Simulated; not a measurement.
# Two states of VO

```yaml
crystal:
  lattice:
    - [4.43339, 2.21669, 2.21669]
    - [2.21669, 4.43339, 2.21669]
    - [2.21669, 2.21669, 4.43339]
  atoms:
    - { symbol: V, position: [0.00000, 0.00000, 0.00000] }
    - { symbol: V, position: [0.50000, 0.50000, 0.50000] }
    - { symbol: O, position: [0.25000, 0.25000, 0.25000] }
    - { symbol: O, position: [0.75000, 0.75000, 0.75000] }
```

Single point with PBE, with U_eff = 4.87 eV on V d (all-electron-ortho-atomic projectors). Cutoff 420 eV, PAW datasets, 7×7×7 Γ-centred k mesh, gaussian filling (width 0.0129 eV).

State A: V1 down, V2 down (collinear spin). State B: V1 up, V2 down (collinear spin).

Q: Which state is lower, and how do they differ?

A: State B is lower by 74.7 meV an atom at zero smearing.

```json
{"state": "A", "free energy (meV/atom)": "74.7", "largest moment in a small sphere (μB)": "2.35", "net moment (μB/cell)": "6.00", "gap on mesh (eV)": "1.80", "pressure (GPa)": "5.3", "largest force (eV/Å)": "0.00"}
{"state": "B", "free energy (meV/atom)": "0.0", "largest moment in a small sphere (μB)": "2.33", "net moment (μB/cell)": "0.00", "gap on mesh (eV)": "2.67", "pressure (GPa)": "1.8", "largest force (eV/Å)": "0.00"}
```

Origin: a known structure type with other elements, at an estimated volume, so it need not be a known compound. Caveats: an odd or shifted mesh can miss the band edges, so this level's true gap may be smaller.

Of two timed runs behind this (inputs of 4 atoms), the shorter took 26 s of wall time and the longer 29 s, on one thread (processor not recorded). The program was a development build.
